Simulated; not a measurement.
A run on Ba₃PbO in the antiperovskite structure left the output below. It starts from a guessed cell.

The cell given to it:
```
Pb O Ba
1.0
     5.35660    0.00000    0.00000
     0.00000    5.35660    0.00000
     0.00000    0.00000    5.35660
Pb O Ba
1 1 3
Cartesian
  0.0000 0.0000 0.0000
  2.6783 2.6783 2.6783
  2.6783 2.6783 0.0000
  2.6783 0.0000 2.6783
  0.0000 2.6783 2.6783
```

Output, abridged:
```
Pseudopotential: Pb, paw, valence charge 14, recommended cutoff 420 eV
Pseudopotential: O, paw, valence charge 6, recommended cutoff 420 eV
Pseudopotential: Ba, paw, valence charge 10, recommended cutoff 420 eV
Crystal: 5 atoms, lattice volume = 153.698 Å³
Basis set: ecut = 420 eV, 2969 PW (Γ)
Bands: 30, of which v1, the nominal top of the filled ones, is band 25 counted from 1 (24 counted from 0)
Symmetry: 48 space group operations
Space group: Pm-3m (ITA 221)
k-points: 10 of 64
preconditioner: auto → Resta (q_TF=auto, 2.263 Å⁻¹)  ε∞=3.5  [σ=0.020 eV  ℏωp=19.9 eV]
SCF 1 converged in 7 iterations: F = -30326.766139 eV  dr2 = 4.60e-8
relax step 1: F+E_penalty+E_count = -30326.76613931 eV  P = +3.730 GPa  Ω = 153.698 Å³
SCF 2 converged in 7 iterations: F = -30326.860361 eV  dr2 = 2.75e-8
relax step 2: F+E_penalty+E_count = -30326.86036092 eV  P = -1.599 GPa  Ω = 175.341 Å³
SCF 3 converged in 6 iterations: F = -30326.904976 eV  dr2 = 6.12e-8
relax step 3: F+E_penalty+E_count = -30326.90497575 eV  P = -0.219 GPa  Ω = 168.234 Å³
SCF 4 converged in 4 iterations: F = -30326.906156 eV  dr2 = 9.60e-8
relax step 4: F+E_penalty+E_count = -30326.90615601 eV  P = +0.016 GPa  Ω = 167.161 Å³
SCF 5 converged in 7 iterations: F = -30326.916751 eV  dr2 = 7.50e-12
relax step 5: F+E_penalty+E_count = -30326.91675140 eV  P = +0.117 GPa  Ω = 167.161 Å³  (SCF on a basis re-selected at this cell)
SCF 6 converged in 5 iterations: F = -30326.916695 eV  dr2 = 1.59e-8
relax step 6: F+E_penalty+E_count = -30326.91669510 eV  P = +0.003 GPa  Ω = 167.691 Å³
SCF 7 converged in 6 iterations: F = -30326.916918 eV  dr2 = 7.82e-13
relax step 7: F+E_penalty+E_count = -30326.91691796 eV  P = +0.004 GPa  Ω = 167.691 Å³  (SCF on a basis re-selected at this cell)
SCF converged after 6 iterations
Free energy (F): -30326.916918 eV
Internal energy: -30326.915716 eV  (E = F + TS)
E sigma→0 (E₀):  -30326.916317 eV
Entropy (-TS):   -0.001202 eV (-0.240 meV/atom)
Fermi energy:    9.396867 eV
--- Stress (GPa, compression-positive) ---
        0.004255       0.000000       0.000000
        0.000000       0.004255       0.000000
        0.000000       0.000000       0.004255
  P = ⅓ Tr σ = 0.0043 GPa (0.043 kbar)
--- Relaxed structure (5 steps of the walk, 5 accepted, 2 SCFs on fresh bases) ---
  F+E_penalty+E_count = -30326.91691796 eV
  cell:  # Å, volume = 167.6913 Å³
    - [5.514467, 0.000000, 0.000000]
    - [0.000000, 5.514467, 0.000000]
    - [0.000000, 0.000000, 5.514467]
  atoms:
    - { symbol: Pb, position: [0.000000, 0.000000, 0.000000] }
    - { symbol: O, position: [0.500000, 0.500000, 0.500000] }
    - { symbol: Ba, position: [0.500000, 0.500000, 0.000000] }
    - { symbol: Ba, position: [0.500000, 0.000000, 0.500000] }
    - { symbol: Ba, position: [0.000000, 0.500000, 0.500000] }
```

Problem. What input produced it? Give the YAML.

Solution.
```yaml
crystal:
  # lattice and atoms as above
kpoints:
  mp_grid: { grid: [4, 4, 4] }
hamiltonian:
  xc: pbe
scf:
  occupations: { method: fermi_dirac, width: 0.02 }
relax:
  f_tol: 0.005
  cell: {}
```
The relax steps with a changing cell volume need the relax block with cell. The lines shown narrow the functional down without fixing it; this is the one that was run. This is the file that was run, less any keys that only write grids; thresholds and some counts can't be read off the log exactly.

Command: `dft run input.yaml --threads 2 --pin off --max-ram 20275MiB --backend cpu --events-out ev --progress --plain --runs-dir out`. Wall time 8 s on 2 threads of AMD EPYC 7R13 Processor (Zen 3) (shared host), load about 1.7 per core; peak host memory 0.68 GiB.

Spin-unpolarised throughout. Whether this structure exists isn't addressed.
